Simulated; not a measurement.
input.yaml

```yaml
crystal:
  lattice:
    - [4.5499360899, 0.0, 0.0]
    - [-2.274968045, 3.9403602395, 0.0]
    - [0.0, 0.0, 2.5255899769]
  atoms:
    - { symbol: W, position: [1.0, 0.0, 0.0] }
    - { symbol: W, position: [0.3333333333, 0.6666666667, 0.5] }
    - { symbol: W, position: [0.6666666667, 0.3333333333, 0.5] }
hamiltonian:
  xc: blyp
  pseudopotentials:
    kind: paw
    paw:
      W: "pseudopotentials/W.paw"
basis:
  ecutwfc: 420
  fft_grid_basis: typed
kpoints:
  mp_grid: { grid: [9, 9, 13], shift: [0, 0, 0] }
magnetization:
  spin_polarized: false
scf:
  occupations: { method: fermi_dirac, width: 0.1 }
  lower_state_search: "off"
output:
  stress: true
```

and its output:

```
Engine: dft, x86_64-unknown-linux-gnu
Pseudopotentials: kind: paw
Pseudopotential: W, paw, valence charge 14, recommended cutoff 420 eV (normal) 
Functional definition: BLYP
  parameter beta = 0.0042
  parameter a = 0.04918
  parameter b = 0.132
  parameter c = 0.2533
  parameter d = 0.349
  exchange = b88_x(beta = beta)
  correlation = lyp_c(a = a, b = b, c = c, d = d)
Crystal: 3 atoms, lattice volume = 45.280 Å³
Basis set: ecut = 420 eV, 915 PW (Γ), exchange–correlation on 64×64×36 points (8 copies of the dense FFT grid, shifted against one another)
Bands: 26, of which v1, the nominal top of the filled ones, is band 21 counted from 1 (20 counted from 0)
Symmetry: 24 space group operations
Space group: P6/mmm (ITA 191), of the structure as read, at distance tolerance 3.6e-5 Å
k-points: 84 of 1053
Non-local potential: W, projectors of the file, l = 0: 3, l = 1: 2, l = 2: 2, l = 3: 1
PAW form: soft (Blöchl's): semilocal exchange-correlation on the pseudo side does not see the compensation charge
PAW frozen core: W, regenerated for the run's functional, and the local potential with it (the file was generated under x = pbe(κ = 0.804, μ = 0.2195149727645171), c = pbe(β = 0.06672455060314922))
PAW one-centre angular grid: W, 590 points (default); XC on 64 Gauss nodes
Initial density: superposition of atomic densities (neutral atoms: chi_scale 0, normalization atom), corrected by the library's trained network
Initial wavefunctions: pseudopotential atomic-orbital guess
Functional: x = b88, c = lyp
SCF iter   1: F=—  HF=-31224.669312 eV  |F-HF|=—  |Δ(HF+E_count)|=         —  Δρ=1.60e-2  dr2=1.22e-1  ethr=1.77e-3  ⟨swp⟩=5.0  Hψ=9291  notcnv=0
SCF iter   2: F=—  HF=-31224.651304 eV  |F-HF|=—  |Δ(HF+E_count)|=   1.80e-2  Δρ=1.02e-2  dr2=5.39e-2  ethr=2.90e-4  ⟨swp⟩=1.0  Hψ=2856  notcnv=0
SCF iter   3: F=—  HF=-31224.640391 eV  |F-HF|=—  |Δ(HF+E_count)|=   1.09e-2  Δρ=8.01e-4  dr2=2.08e-4  ethr=1.28e-4  ⟨swp⟩=2.0  Hψ=3225  notcnv=0
SCF iter   4: F=—  HF=-31224.640380 eV  |F-HF|=—  |Δ(HF+E_count)|=   1.04e-5  Δρ=2.11e-4  dr2=1.62e-5  ethr=4.96e-7  ⟨swp⟩=2.2  Hψ=3563  notcnv=0
SCF iter   5: F=—  HF=-31224.640406 eV  |F-HF|=—  |Δ(HF+E_count)|=   2.53e-5  Δρ=5.42e-5  dr2=1.04e-6  ethr=3.86e-8  ⟨swp⟩=2.5  Hψ=3805  notcnv=0
SCF iter   6: F=-31224.640406 eV  HF=-31224.640406 eV  |F-HF|=7.91e-9  |Δ(HF+E_count)|=   7.79e-8  Δρ=1.16e-5  dr2=4.05e-8  ethr=2.38e-10  ⟨swp⟩=5.0  Hψ=8086  notcnv=0
SCF 1 converged in 6 iterations: F = -31224.640406 eV  dr2 = 4.05e-8
SCF converged after 6 iterations
Free energy (F): -31224.640406 eV
Harris-Foulkes:  -31224.640406 eV  (|F-HF|=7.91e-9)
Internal energy: -31224.532412 eV  (E = F + TS)
E sigma→0 (E₀):  -31224.586409 eV
Entropy (-TS):   -0.107994 eV (-35.998 meV/atom)
Fermi energy:    24.226802 eV
--- Per-component energies (eV) ---
  E_band       = -167.300513
  E_kinetic    = 1365.383641
  E_local      = -1730.855863  (includes V_loc(G=0)·N_el)
  E_nonlocal   = 5.941610
  E_hartree    = 637.146915
  E_xc         = -792.619671
  E_vxc        = -706.165673  (∫ρ·V_xc dr)
  E_paw        = -25773.994995  (= ΣΔE_a)
  E_vpaw       = -375.902399  (= ΣTr[D̂ρ^β])
  E_aug_tail   = -0.000153  (compensation charges beyond the density's cutoff)
  E_ewald      = -4936.103915
  E_core_change = 0.570020  (= ΣΔE_core)
  E_smearing   = -0.107994  (= −TS)
  E_closure    = 0.000000  (closes the sum)
  Σ components = -31224.640406   (vs F -31224.640406, Δ=0.00e0)
--- Stress (GPa, compression-positive) ---
       40.439546      -0.000000       0.000000
       -0.000000      40.439546       0.000000
        0.000000       0.000000      44.780828
  P = ⅓ Tr σ = 41.8866 GPa (418.866 kbar)
```

Launched by

```sh
dft run input.yaml --threads 2 --pin off --max-ram 5120MiB --backend cpu --events-out ev --progress --plain --runs-dir out
```

On 2 threads of AMD EPYC 7R43 64-Core Processor (Zen 3) (shared host) this took about 4.7 s of wall time and 8.2 s of CPU time.
